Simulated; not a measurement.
Computed with DFT PBE, scalar-relativistic, plane waves, PAW, and for the lanthanide a 4f-in-core norm-conserving potential. All cells share a 690 eV cutoff and Γ-centred k meshes spaced at most about 0.3 Å⁻¹ (about 0.25 or finer for metals, 2π included). No spin polarisation.

All energies are static (0 K, no zero-point motion).

Two relaxed structures of Na4TmSb:

A. Space group P4/mmm (No. 123), tetragonal, a = 5.060 Å, c = 9.296 Å. Na has 2 Sb at 3.07 Å, 5 Na at 3.48–3.58 Å and 2 Tm at 3.86 Å; around Tm lie 8 Na at 3.86 Å; Sb has 8 Na at 3.07 Å.

B. Space group P4/mmm (No. 123), tetragonal, a = 9.182 Å, c = 3.255 Å. Na has 1 Sb at 3.03 Å, 2 Na at 3.25 Å and 1 Tm at 3.46 Å; Tm is surrounded by 2 Tm at 3.25 Å and 4 Na at 3.46 Å; around Sb lie 4 Na at 3.03 Å and 2 Sb at 3.25 Å.

**Question.** Which is lower in energy, and by how much?

**Answer.** A is lower, by 103 meV/atom. A has space group P4/mmm (No. 123), 39.7 Å³/atom and no gap on its mesh; B has space group P4/mmm (No. 123), 45.7 Å³/atom and no gap. Counting Na or Tm atoms around Sb (for each partner element, those within 1.25 times its shortest distance or 1.15 times the sum of covalent radii, where it is the nearest in units of that sum or under 1.3), A has Sb 8 and B has Sb 4. The denser one is the lower, and pressure would at first widen the difference. Even the lower one lies +0.28 eV/atom against the reference forms of the elements (uncorrected), so neither is stable at this level. Both come from invented guesses. The lowest form computed isn't among them: it has space group P6/mmm (No. 191), 28.6 Å³/atom and lies 0.40 eV/atom below the best shown.

Spin–orbit coupling, which can matter for Sb, is left out. Cells relaxed within their symmetry can be saddle points. Some structure types and database cells were kept out of the candidates from the start, so a known form may be missing.

The lanthanide is trivalent by construction, without f bands, f moments or other valences.
